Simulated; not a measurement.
Method: DFT PBE, scalar-relativistic, plane waves, PAW. Settings: cutoff 420 eV, Γ-centred meshes spaced at most about 0.3 Å⁻¹, and about 0.25 Å⁻¹ or finer for metals (2π included), Gaussian smearing. No spin polarisation.

Each guess is relaxed in cell and atoms at zero pressure, on a coarse mesh first where it starts far from rest and then on a converged one. The steps can't lower the symmetry of the start, but it can rise. Energies are static (0 K, no zero-point motion).

Two unrelaxed guesses for Ge₂Bi₂S:

A.

```xyz
5
Lattice="-2.2114 2.2114 5.9680 2.2114 -2.2114 5.9680 2.2114 2.2114 -5.9680" Properties=species:S:1:pos:R:3 pbc="T T T"
Ge    0.0000    2.2114    2.9840
Ge    2.2114    0.0000    2.9840
Bi    0.0000    0.0000    4.0860
Bi    0.0000    0.0000    7.8499
S     0.0000    0.0000    0.0000
```

B.

```xyz
5
Lattice="4.6453 0.0000 0.0000 -2.3227 4.0230 0.0000 0.0000 0.0000 7.2528" Properties=species:S:1:pos:R:3 pbc="T T T"
Ge    0.0000    2.6820    4.5432
Ge    2.3227    1.3410    2.7096
Bi    0.0000    2.6820    0.7445
Bi    2.3227    1.3410    6.5083
S     0.0000    0.0000    0.0000
```

Question: Do they relax into the same structure? If not, which is lower?

Answer: No. B ends lower, by 64 meV/atom. A: I4/mmm at 23.3 Å³/atom → I4/mmm at 24.5 Å³/atom; B: P-3m1 at 27.1 Å³/atom → P-3m1 at 25.2 Å³/atom. Counting Bi or Ge atoms around S (for each partner element, those within 1.25 times its shortest distance or 1.15 times the sum of covalent radii, where it is the nearest in units of that sum or under 1.3; the shortest distance is added where it exceeds 1.18 times the sum of covalent radii), the end of A has S 8 from 3.2 Å and the end of B has S 6 from 3.0 Å. The end of B holds Ge–Ge nets (shortest 2.64 Å); in the end of A the shortest Ge–Ge distance is 2.73 Å, near bonding range too. End of A. Conventional cell: a = 3.860 Å, c = 16.420 Å. Around Ge lie 4 Ge at 2.73 Å and 4 Bi at 3.13 Å; Bi has 4 Ge at 3.13 Å, 4 S at 3.18 Å, 1 Bi at 3.28 Å and 4 Bi at 3.86 Å; around S lie 8 Bi at 3.18 Å. End of B. Conventional cell: a = 3.942 Å, c = 9.376 Å. Ge has 3 Ge at 2.64 Å, 3 Bi at 3.08 Å and 1 Bi at 3.41 Å; Bi has 3 S at 2.99 Å, 3 Ge at 3.08 Å and 1 Ge at 3.41 Å; S is surrounded by 6 Bi at 2.99 Å.

Ends held by symmetry can be saddle points. Neither end is the lowest form computed: that has space group Cmc2_1 (No. 36) and lies 89 meV/atom below the better end. Even the lowest of the cells shown lies +0.10 eV/atom against the elements. These runs have no spin–orbit coupling, which can matter for Bi. Some structure types and database cells were kept out of the candidates from the start, so a known form may be missing.
